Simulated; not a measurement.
**How much does C in Au(111), 2x2 scatter?**

Wanted: the reflection from a plane of defects, C in Au(111), 2x2, and the resistivity it implies.

Main program and level: unnamed code; plane-wave DFT, PBE, PAW files; ballistic transport by layer matching (Landauer), zero bias; PAW set soft_1, in the first sound run; inputs show where later runs differ.

## 1. The starting structure

The cell holds 45 atoms: 44 Au and 1 C. Its edges and angles: a = 5.768 Å, b = 5.768 Å, c = 25.954 Å, α = 86.8°, β = 93.2°, γ = 120.0°. It derives from Au. Regions: lead, 24 atoms (24 Au); scattering region, 21 atoms (20 Au and 1 C). The structure is stacked along c, and the current runs across the ab planes.

## 2. Transmission at ideal sites

The defect sits in one plane of the supercell, all atoms on ideal sites; the layers about the cell's end are the lead. The mesh across the current, 12×12, is finer than the density's, because channels open and close sharply across the zone. Energies from -0.1 to 0.1 eV in steps of 0.05 eV are too few for the program's thermal sum, so it prints no conductance; for a metal the transmission near the Fermi level serves, at a fraction of the cost.

input.yaml

```yaml
crystal:
  lattice:
    - [5.7675164607, 0.0, 0.0]
    - [-2.8837582304, 4.9948157718, 0.0]
    - [-1.4418791152, 0.8324692953, 25.9003660885]
  atoms:
    - { symbol: Au, position: [0.0075757576, 0.9924242424, 0.0454545455] }
    - { symbol: Au, position: [0.0075757576, 0.4924242424, 0.0454545455] }
    - { symbol: Au, position: [0.5075757576, 0.9924242424, 0.0454545455] }
    - { symbol: Au, position: [0.5075757576, 0.4924242424, 0.0454545455] }
    - { symbol: Au, position: [0.1893939394, 0.3106060606, 0.1363636364] }
    - { symbol: Au, position: [0.1893939394, 0.8106060606, 0.1363636364] }
    - { symbol: Au, position: [0.6893939394, 0.3106060606, 0.1363636364] }
    - { symbol: Au, position: [0.6893939394, 0.8106060606, 0.1363636364] }
    - { symbol: Au, position: [0.3712121212, 0.1287878788, 0.2272727273] }
    - { symbol: Au, position: [0.3712121212, 0.6287878788, 0.2272727273] }
    - { symbol: Au, position: [0.8712121212, 0.1287878788, 0.2272727273] }
    - { symbol: Au, position: [0.8712121212, 0.6287878788, 0.2272727273] }
    - { symbol: Au, position: [0.053030303, 0.946969697, 0.3181818182] }
    - { symbol: Au, position: [0.053030303, 0.446969697, 0.3181818182] }
    - { symbol: Au, position: [0.553030303, 0.946969697, 0.3181818182] }
    - { symbol: Au, position: [0.553030303, 0.446969697, 0.3181818182] }
    - { symbol: Au, position: [0.2348484848, 0.2651515152, 0.4090909091] }
    - { symbol: Au, position: [0.2348484848, 0.7651515152, 0.4090909091] }
    - { symbol: Au, position: [0.7348484848, 0.2651515152, 0.4090909091] }
    - { symbol: Au, position: [0.7348484848, 0.7651515152, 0.4090909091] }
    - { symbol: Au, position: [0.4166666667, 0.0833333333, 0.5] }
    - { symbol: Au, position: [0.4166666667, 0.5833333333, 0.5] }
    - { symbol: Au, position: [0.9166666667, 0.0833333333, 0.5] }
    - { symbol: Au, position: [0.9166666667, 0.5833333333, 0.5] }
    - { symbol: Au, position: [0.0984848485, 0.9015151515, 0.5909090909] }
    - { symbol: Au, position: [0.0984848485, 0.4015151515, 0.5909090909] }
    - { symbol: Au, position: [0.5984848485, 0.9015151515, 0.5909090909] }
    - { symbol: Au, position: [0.5984848485, 0.4015151515, 0.5909090909] }
    - { symbol: Au, position: [0.2803030303, 0.2196969697, 0.6818181818] }
    - { symbol: Au, position: [0.2803030303, 0.7196969697, 0.6818181818] }
    - { symbol: Au, position: [0.7803030303, 0.2196969697, 0.6818181818] }
    - { symbol: Au, position: [0.7803030303, 0.7196969697, 0.6818181818] }
    - { symbol: C, position: [0.2575757576, 0.2424242424, 0.5454545455] }
    - { symbol: Au, position: [0.4621212121, 0.0378787879, 0.7727272727] }
    - { symbol: Au, position: [0.4621212121, 0.5378787879, 0.7727272727] }
    - { symbol: Au, position: [0.9621212121, 0.0378787879, 0.7727272727] }
    - { symbol: Au, position: [0.9621212121, 0.5378787879, 0.7727272727] }
    - { symbol: Au, position: [0.1439393939, 0.8560606061, 0.8636363636] }
    - { symbol: Au, position: [0.1439393939, 0.3560606061, 0.8636363636] }
    - { symbol: Au, position: [0.6439393939, 0.8560606061, 0.8636363636] }
    - { symbol: Au, position: [0.6439393939, 0.3560606061, 0.8636363636] }
    - { symbol: Au, position: [0.3257575758, 0.1742424242, 0.9545454545] }
    - { symbol: Au, position: [0.3257575758, 0.6742424242, 0.9545454545] }
    - { symbol: Au, position: [0.8257575758, 0.1742424242, 0.9545454545] }
    - { symbol: Au, position: [0.8257575758, 0.6742424242, 0.9545454545] }
kpoints:
  mp_grid: { grid: [5, 5, 1] }
hamiltonian:
  xc: pbe
  pseudopotentials: { kind: paw, paw: { folder: soft_1 } }
scf:
  occupations: { method: fermi_dirac, width: 0.1 }
output:
  transmission: { leads: [[0, 4]], kmesh: [12, 12], e_range: [-0.1, 0.1], de: 0.05 }
  write_potential: true
  write_density: true
  volumetric_format: npy
  elf: true
```

Launch:

```bash
$ dft run input.yaml --threads 4 --pin off --max-ram 15360MiB --backend cpu --events-out ev --progress --plain --runs-dir out
```

Numbers of over 12 decimals in the logs are rounded to 6 here.

The program printed:

```text
Engine: dft, aarch64-unknown-linux-gnu
Pseudopotentials: kind: paw
Pseudopotential: Au, paw, valence charge 19, recommended cutoff 420 eV (normal), soft_1/Au.paw
Pseudopotential: C, paw, valence charge 4, recommended cutoff 420 eV (normal), soft_1/C.paw
Functional definition: PBE
  parameter kappa = 0.804
  parameter beta = 0.066725
  exchange = pbe_x(kappa = kappa, mu = beta*pi^2/3)
  correlation = pbe_c(beta = beta)
Crystal: 45 atoms, lattice volume = 746.130 Å³
Basis set: ecut = 420 eV, 14649 PW (Γ)
Bands: 504, of which v1, the nominal top of the filled ones, is band 420 counted from 1 (419 counted from 0)
Symmetry: 4 space group operations
Space group: C2/m (ITA 12), of the structure as read, at distance tolerance 9.1e-5 Å
k-points: 9 of 25
Non-local potential: Au, projectors of the file, l = 0: 3, l = 1: 2, l = 2: 2, l = 3: 1
Non-local potential: C, projectors of the file, l = 0: 2, l = 1: 2, l = 2: 1
PAW form: soft (Blöchl's): semilocal exchange-correlation on the pseudo side does not see the compensation charge
PAW one-centre angular grid: Au, 590 points (default); XC on 64 Gauss nodes
PAW one-centre angular grid: C, 110 points (default); XC on 64 Gauss nodes
Initial density: superposition of atomic densities (chi_scale 0.1, normalization cell, long waves kept (reshape's long-wave potential 0.02 eV rms))
Initial wavefunctions: pseudopotential atomic-orbital guess
Functional: x = pbe(κ = 0.804, μ = 0.219515), c = pbe(β = 0.066725)
SCF iter   1: F=—  HF=-578910.411530 eV  |F-HF|=—  |Δ(HF+E_count)|=         —  Δρ=7.32e-2  dr2=4.98e1  ethr=3.10e-3  ⟨swp⟩=4.1  Hψ=13462  notcnv=0  defer=123
preconditioner: auto → Kerker (q_TF=auto, 2.783 Å⁻¹)  [metal: Δε(μ)=0.008 eV  Ē_g=10.218 eV  σ=0.100 eV  W_gap=0.02  n_scr=292 (ndim 8)  ℏωp=30.0 eV  f_vac=0.000  D(μ)=18.64/eV (n_scr^D=100)]
SCF iter   2: F=—  HF=-578899.668513 eV  |F-HF|=—  |Δ(HF+E_count)|=    1.07e1  Δρ=3.21e-2  dr2=1.19e1  ethr=3.10e-3  ⟨swp⟩=2.0  Hψ=7635  notcnv=0  defer=537
SCF iter   3: F=—  HF=-578897.343623 eV  |F-HF|=—  |Δ(HF+E_count)|=    2.32e0  Δρ=8.66e-3  dr2=1.79e0  ethr=1.42e-3  ⟨swp⟩=2.0  Hψ=6408  notcnv=0  defer=537
SCF iter   4: F=—  HF=-578897.373572 eV  |F-HF|=—  |Δ(HF+E_count)|=   2.99e-2  Δρ=1.78e-3  dr2=4.11e-1  ethr=2.13e-4  ⟨swp⟩=1.2  Hψ=5228  notcnv=0  defer=533
SCF iter   5: F=—  HF=-578897.367502 eV  |F-HF|=—  |Δ(HF+E_count)|=   6.07e-3  Δρ=6.94e-4  dr2=7.84e-2  ethr=4.89e-5  ⟨swp⟩=2.0  Hψ=4250  notcnv=0  defer=533
SCF iter   6: F=—  HF=-578897.365975 eV  |F-HF|=—  |Δ(HF+E_count)|=   1.53e-3  Δρ=4.18e-4  dr2=6.71e-3  ethr=9.34e-6  ⟨swp⟩=2.0  Hψ=5919  notcnv=0  defer=533
SCF iter   7: F=—  HF=-578897.365996 eV  |F-HF|=—  |Δ(HF+E_count)|=   2.06e-5  Δρ=1.44e-4  dr2=1.89e-4  ethr=7.99e-7  ⟨swp⟩=1.2  Hψ=3997  notcnv=0  defer=533
SCF iter   8: F=—  HF=-578897.365916 eV  |F-HF|=—  |Δ(HF+E_count)|=   7.99e-5  Δρ=4.05e-5  dr2=8.55e-5  ethr=2.25e-8  ⟨swp⟩=2.0  Hψ=7388  notcnv=0  defer=533
SCF iter   9: F=—  HF=-578897.366834 eV  |F-HF|=—  |Δ(HF+E_count)|=   9.18e-4  Δρ=1.62e-5  dr2=3.46e-6  ethr=1.02e-8  ⟨swp⟩=1.0  Hψ=4477  notcnv=0  defer=533
SCF iter  10: F=—  HF=-578897.366834 eV  |F-HF|=—  |Δ(HF+E_count)|=   1.99e-8  Δρ=4.12e-6  dr2=6.59e-7  ethr=4.12e-10  ⟨swp⟩=2.3  Hψ=6596  notcnv=0  defer=533
SCF iter  11: F=-578897.366834 eV  HF=-578897.366834 eV  |F-HF|=3.95e-8  |Δ(HF+E_count)|=   2.37e-8  Δρ=1.49e-6  dr2=4.55e-8  ethr=1.19e-11  ⟨swp⟩=8.7  Hψ=21453  notcnv=0
SCF 1 converged in 11 iterations: F = -578897.366834 eV  dr2 = 4.55e-8
  greatest PAW one-centre occupation: 1.000 electrons in one spin orbital (limit 2), on the Au atom at site 43 (counted from 0), in its partial waves of l = 0
transmission: 163 of 1591 steps passed
transmission: 319 of 1591 steps passed
[...]
transmission: 1591 of 1591 steps passed
SCF converged after 11 iterations
Free energy (F): -578897.366834 eV
Harris-Foulkes:  -578897.366834 eV  (|F-HF|=3.95e-8)
Internal energy: -578896.802047 eV  (E = F + TS)
E sigma→0 (E₀):  -578897.084441 eV
Entropy (-TS):   -0.564787 eV (-12.551 meV/atom)
Fermi energy:    20.941345 eV
--- Per-component energies (eV) ---
  E_band       = -8927.891391
  E_kinetic    = 25548.868784
  E_local      = -74444.383124  (includes V_loc(G=0)·N_el)
  E_nonlocal   = 4336.217866
  E_hartree    = 32325.795797
  E_xc         = -9537.868317
  E_vxc        = -11587.586150  (∫ρ·V_xc dr)
  E_paw        = -428289.025650  (= ΣΔE_a)
  E_vpaw       = -17432.665841  (= ΣTr[D̂ρ^β])
  E_aug_tail   = 0.075249  (compensation charges beyond the density's cutoff)
  E_ewald      = -128836.482653
  E_smearing   = -0.564787  (= −TS)
  E_closure    = -0.000000  (closes the sum)
  Σ components = -578897.366834   (vs F -578897.366834, Δ=0.00e0)
--- Band table (eV; the first three rows and the last of 9) ---
  k-point 0: bands = [... 416 lower, 20.9167, 20.9358, 21.1555, 21.3615, 21.4587, 21.5165, 21.6582, 21.6706, ... 80 higher]
  k-point 1: bands = [... 416 lower, 20.5944, 20.7261, 20.7850, 20.8620, 20.8927, 20.9497, 21.0344, 21.1390, ... 80 higher]
  k-point 2: bands = [... 416 lower, 20.6932, 20.7355, 20.7954, 20.8649, 20.9979, 21.0172, 21.1973, 21.2701, ... 80 higher]
  k-point 8: bands = [... 416 lower, 20.6738, 20.7168, 20.7221, 20.8771, 20.9697, 20.9816, 21.0336, 21.4523, ... 80 higher]
--- Transmission ---
  basis      : 253 plane waves across, 37 finite elements along
  points     : 43, standing for a mesh of 12 x 12
  energies   : 5 from -0.100000 to 0.100000 eV about the Fermi level, 0.050000 eV apart; the leads are filled to 0.000000 eV, and channels, transmission and decay are at 0.000000 eV
  crystal 0  : Au4, at the sites [0, 4], period 2.3546 Å, over 25.90 Å; its Hamiltonian steps by up to 1.8 meV
    offset         : up to 0.0000 Å between an atom of the period and one for which it stands
    channels       : 3.187500e0 a spin
    conductance    : none, the energies end too early or step too widely for 300 K: set another output.transmission.e_range or a lower de, or, where they end at an eighth of basis.ecutwfc, a higher one
  junction   : crystal 0 to crystal 0, 1.66 to 25.20 Å
    transmission   : 2.196474e0 a spin
    conductance    : none, the energies end too early or step too widely for 300 K: set another output.transmission.e_range or a lower de, or, where they end at an eighth of basis.ecutwfc, a higher one
```

The job ended after 8.9 min (4 threads of Arm Neoverse V1, shared host; peak memory 6.5 GiB).

Numbers from this step:

```yaml
free_energy: -578897.3668 eV
energy_at_zero_smearing: -578897.0844 eV
fermi_energy: 20.94 eV
cell_area: 28.81 Å²
transmission_per_spin_nearest_the_fermi_level: 2.196
open_channels_per_spin_nearest_the_fermi_level: 3.188
step_of_the_lead_s_potential: 1.8 meV
```

Per spin. Table of transmission, zone mean by energy, zero at the Fermi level:

| energy (eV) | transmission, zone mean |
| --- | --- |
| -0.1000 | 2.19 |
| -0.0500 | 2.19 |
| 0.0000 | 2.20 |
| 0.0500 | 2.19 |
| 0.1000 | 2.17 |

Per spin. Table of open channels, zone mean, lead by energy, zero at the Fermi level:

| energy (eV) | open channels, zone mean, lead |
| --- | --- |
| -0.1000 | 3.19 |
| -0.0500 | 3.19 |
| 0.0000 | 3.19 |
| 0.0500 | 3.19 |
| 0.1000 | 3.15 |

Transmission over k1 and k2. At 0.0000 eV from the Fermi level.

Ten even steps from '_' (1.64) to '@' (3.15):
```
::@@::....::@@::........
..::@@--::--@@::....::..
__..--@@****@@--..__....
....::****..****::......
::::--**........**--::::
@@@@@@@@**..__..**@@@@@@
::::::--**........**--::
........::****..****::..
__....__..--@@****@@--..
....::....::@@--::--@@::
::........::@@::....::@@
@@::..__..::@@::..__..::
```
Columns: k1 (b1) from -0.5 to 0.417; rows upwards: k2 (b2) from -0.5 to 0.417.

Open channels over k1 and k2. At 0.0000 eV from the Fermi level.

Values, 12 rows by 12 columns:
```
3.00 4.00 3.00 3.00 3.00 3.00 4.00 3.00 3.00 3.00 3.00 3.00
3.00 3.00 4.00 3.00 3.00 3.00 4.00 3.00 3.00 3.00 3.00 3.00
3.00 3.00 3.00 4.00 3.00 3.00 4.00 3.00 3.00 3.00 3.00 3.00
3.00 3.00 3.00 3.00 4.00 3.00 4.00 3.00 3.00 3.00 3.00 3.00
3.00 3.00 3.00 3.00 3.00 3.00 3.00 3.00 3.00 3.00 3.00 3.00
4.00 4.00 4.00 4.00 4.00 3.00 3.00 3.00 4.00 4.00 4.00 4.00
3.00 3.00 3.00 3.00 3.00 3.00 3.00 3.00 3.00 3.00 3.00 3.00
3.00 3.00 3.00 3.00 3.00 3.00 4.00 3.00 4.00 3.00 3.00 3.00
3.00 3.00 3.00 3.00 3.00 3.00 4.00 3.00 3.00 4.00 3.00 3.00
3.00 3.00 3.00 3.00 3.00 3.00 4.00 3.00 3.00 3.00 4.00 3.00
3.00 3.00 3.00 3.00 3.00 3.00 4.00 3.00 3.00 3.00 3.00 4.00
4.00 3.00 3.00 3.00 3.00 3.00 4.00 3.00 3.00 3.00 3.00 3.00
```
Columns: k1 (b1) from -0.5 to 0.417; rows upwards: k2 (b2) from -0.5 to 0.417.

Valence density in the ca plane at fractional y = 0.242, with atoms of Au and C within 0.2 Å of it. It is the smooth field of the valence electrons, not physical close to the nuclei.

Ten steps, logarithmic in the rise over the least value, from '0' (0 e/Å³) to '9' (13 e/Å³), each cell a mean:
```
78752123321011211124553213444212344311122111
67742122321124542112332101222114788631111100
45431011211247875211111000111125899741111000
22210001111369996311110000111125899731111100
11100001111368986311111001122114677521122111
12210011111247764212332112343212343211233211
45431112221123432124553213554311121101233212
67642123321011211124554223554211233211222211
78752123321012322123443333343213566421111100
66641112211136664212233444321125898731111000
34320011111258986311124554311125899741111000
11100001111369996311124554321125788631111100
11100001111258885211233443332113565311122211
23321011211135653113443323454211222101233212
56532122321012221124554223565311121101233211
```
Columns run along c (16.0 Å, from fractional 0.21 to 0.83 of the cell), rows up along a (5.8 Å). Atoms in or near the plane, at fractional coordinates: Au at (0.41, 0.23), Au at (0.41, 0.73), Au at (0.68, 0.28), Au at (0.68, 0.78), C at (0.55, 0.26).

ELF in the ca plane at fractional y = 0.242, with atoms of Au and C within 0.2 Å of it. It is the smooth field of the valence electrons, not physical close to the nuclei.

Ten even steps from '0' (0.11) to '9' (0.77), each cell a mean:
```
56542112321011111123443112443211343211111111
56531112211123432112322101222113566521111000
34421011111145654211111000111114698531111000
12110001111257975211110000011124687521111100
11100001111257874211111001111113555411111111
11110001111145653112222112333111232111122211
34321111211123321113443112444211111101232211
55531112221011111124542112444211222111122111
56542112221012221113433453232112455321111100
45531111111134543111126878411114677531111000
23210001111246764210148307610014798531111000
11100001111257975210148328510114676521111100
11100001111246764211126886322112444311122111
22211011111134442112332342343211121101232211
45431112221011211124543112454211111101222211
```
Columns run along c (16.0 Å, from fractional 0.21 to 0.83 of the cell), rows up along a (5.8 Å). Atoms in or near the plane, at fractional coordinates: Au at (0.41, 0.23), Au at (0.41, 0.73), Au at (0.68, 0.28), Au at (0.68, 0.78), C at (0.55, 0.26).

Electrostatic potential energy in the ca plane at fractional y = 0.242, with atoms of Au and C within 0.2 Å of it. With pseudopotentials it is smooth inside the atoms' cores, unlike the true potential.

Ten even steps from '0' (-28 eV) to '9' (24 eV), each cell a mean:
```
20158987789999999986457998656899756899999999
21269998899987568998778999888997201489999999
64689999999962015899999999999984000179999999
88999999999830003899999999999984000279999999
99999999999830003899999999989997312589999999
98999999999962136998778998767899777899988899
65689998899987679996457997545899999999877899
31268998789999999986346887545899888999988999
20158998889998889997567888767998533689999999
42479998899974346998887436889995100279999999
77799999999840003899984002899984000179999999
99999999999820003899985003899995100389999999
99999999999840014899887557878998545799988999
87899999999975458997667888656899989999877899
53479998889999899986346897435899999999988899
```
Columns run along c (16.0 Å, from fractional 0.21 to 0.83 of the cell; values clipped at the 3rd and 97th percentile), rows up along a (5.8 Å). Atoms in or near the plane, at fractional coordinates: Au at (0.41, 0.23), Au at (0.41, 0.73), Au at (0.68, 0.28), Au at (0.68, 0.78), C at (0.55, 0.26).

Over the solved energies the transmission per spin lies between 2.17 and 2.20, out of 3.18 channels of the lead on average (up to 3.19).

## 3. Resistance at ideal sites

This step: plane-wave DFT, PBE, PAW files; ballistic transport by layer matching (Landauer), zero bias; area resistance of the defect plane and resistivity an atomic per cent; PAW set soft_1.

This step gave:

| Quantity | Value |
| --- | --- |
| area resistance | 0.5289 fΩ m² |
| T over the leads' mean channel count | 0.6880 |
| resistivity per at.% scaled from this dense plane, with the factor 3/4 for isotropic scattering | 6.739 µΩ cm |

Averaged over the energies near the Fermi level, 68.8 % of the channels pass, which makes 0.529 fΩ m².

By hand, with T and the leads' channels N averaged over the energies near the Fermi level: RA = A (h/2e²)(1/T − 1/N) = 28.81×10⁻²⁰ m² × 12 906 Ω × (1/2.193 − 1/3.188) = 0.529 fΩ m². Per atomic per cent: RA × A / V_atom × 0.01 × 3/4 = 6.74 µΩ cm, with the host's V_atom = 16.96 Å³.

(Part 1 of 3 ends here.)

[Logs are printed without paths, hosts, clocks, repeated set-up lines and the standing remarks that a program may print on its own settings, such as how far it seeks lower states.]

[Hosts, paths, dates, database ids (printed as entryN), source tags and the programs' standing remarks are cut or masked in the printed files.]
